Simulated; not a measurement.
Theory: DFT PBE, scalar-relativistic, plane waves, PAW. All cells share a 420 eV cutoff and Γ-centred k meshes spaced about 0.3 Å⁻¹ or finer (0.25 for metals, 2π included). No spin polarisation.

Relaxed structures of In2Ge2O3, with energies over the first row. Coordination counts O atoms around Ge and In (those within 1.25 times the shortest such distance or 1.15 times the sum of covalent radii, 1.27 where that leaves under three; the shortest distance is added where it exceeds 1.18 times the sum of covalent radii).

```
#  form                   sites  V (Å³/atom)           coordination  ΔE (meV/atom)
1  P321      In 2c; Ge 2d; O 3f         26.6  In 3 from 2.6 Å, Ge 3              0
2  R-3m  In 3b, 3a; Ge 6c; O 9e         20.1  In 6 from 2.9 Å, Ge 3             99
```

A further structure, relaxed alike:

```yaml
crystal:
  lattice:
    - [6.42467, -1.62270, 0.00000]
    - [6.42467, 1.62270, 0.00000]
    - [-2.35743, 0.00000, 5.94276]
  atoms:
    - { symbol: In, position: [0.38521, 0.38521, 0.06835] }
    - { symbol: In, position: [0.61479, 0.61479, 0.93165] }
    - { symbol: Ge, position: [0.14074, 0.14074, 0.47164] }
    - { symbol: Ge, position: [0.85926, 0.85926, 0.52836] }
    - { symbol: O, position: [0.69486, 0.69486, 0.33954] }
    - { symbol: O, position: [0.30514, 0.30514, 0.66046] }
    - { symbol: O, position: [0.00000, 0.00000, 0.00000] }
```

Question: Place it among the others.

Answer: It falls between rows 1 and 2, 47 meV/atom above row 1, with space group C2/m (No. 12) and 17.7 Å³/atom. Counting O atoms around Ge and In, this cell has In 3, Ge 3 and row 1 has In 3 from 2.6 Å, Ge 3. In is surrounded by 3 O at 2.34–2.42 Å; Ge has 3 O at 2.01–2.06 Å; around O on a site of symmetry m lie 3 Ge at 2.01–2.06 Å, 1 In at 2.42 Å and 2 O at 2.59 Å; O on a site of symmetry 2/m has 4 In at 2.34 Å.

Weakly bound directions are ill-defined at this level, which has no dispersion term (P321, C2/m), and this can change margins and order among such cells. With atoms moved at random, row 2 went lower on a coarse mesh, which no converged run confirmed. With atoms moved at random, row 1 came back. The further cell had no clear such test and can be a saddle point.

Wall time of the runs, where recorded: PBE cell relaxation (3 runs, 7 atoms), 23 to 68 s each on one thread; PBE phonon run, 4.2 min on 3 threads. They ran on AMD EPYC 9R45 (Zen 5). Launch command of the longest: `dft run input.yaml --threads 3 --pin off --max-ram 7680MiB --backend cpu --events-out ev --progress --plain --runs-dir out`. Each time covers all that its run computed. The hosts were shared, and the program was a development build.
